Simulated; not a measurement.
Level of theory: DFT PBE, scalar-relativistic, plane waves, PAW. All cells share a 420 eV cutoff and Γ-centred k meshes spaced at most about 0.3 Å⁻¹ (2π included). No spin polarisation in the final relaxations.

These are static total energies at zero pressure.

Two relaxed structures of SiGeO4:

A.

Space group F-43m (No. 216). a = 7.729 Å, b = 7.729 Å, c = 7.729 Å, α = 90.00°, β = 90.00°, γ = 90.00°
```tsv
atom	site	symmetry	x	y	z
Si	4b	-43m	0.5000	0.0000	0.0000
Ge	4d	-43m	0.2500	0.2500	0.7500
O	16e	.3m	0.6207	0.1207	0.1207
```

B.

Space group P6_3mc (No. 186). a = 5.466 Å, b = 5.466 Å, c = 8.923 Å, α = 90.00°, β = 90.00°, γ = 120.00°
```
atom  site  symmetry       x       y       z
  Si    2b       3m.  0.3333  0.6667  0.0625
  Ge    2b       3m.  0.3333  0.6667  0.4376
   O    2b       3m.  0.3333  0.6667  0.2437
   O    6c       .m.  0.4943  0.9885  0.0021
```

Question: Which would you expect to be lower, and how large is the difference?

Answer: They are level within the accuracy (under 1 meV/atom apart). A has space group F-43m (No. 216), 19.2 Å³/atom and a gap of 4.04 eV on its mesh; B has space group P6_3mc (No. 186), 19.2 Å³/atom and a gap of 4.04 eV. In A, around Si lie 4 O at 1.62 Å; Ge is surrounded by 4 O at 1.73 Å; O has 1 Si at 1.62 Å and 1 Ge at 1.73 Å. In B, around Si lie 4 O at 1.62 Å; Ge is surrounded by 4 O at 1.73 Å; around O on a site of symmetry 3m lie 1 Si at 1.62 Å and 1 Ge at 1.73 Å; 1 more site not described. Both come from invented guesses. A third cell relaxed alike, in I-4, lies 67 meV/atom below the lower of the two.

Kohn–Sham gaps at this level usually fall short of measured ones. Cells relaxed within their symmetry can be saddle points.

Time and hardware: 3 of the runs behind this (PBE cell relaxation; inputs of 6 to 12 atoms) needed 32 to 81 s of wall time each, on one thread of Intel Xeon at 2.5 GHz (Skylake/Cascade Lake). Launch command: `dft run input.yaml --threads 1 --pin off --max-ram 2560MiB --backend cpu --events-out ev --progress --plain --runs-dir out`. The hosts were shared with other jobs. The program was a development build.
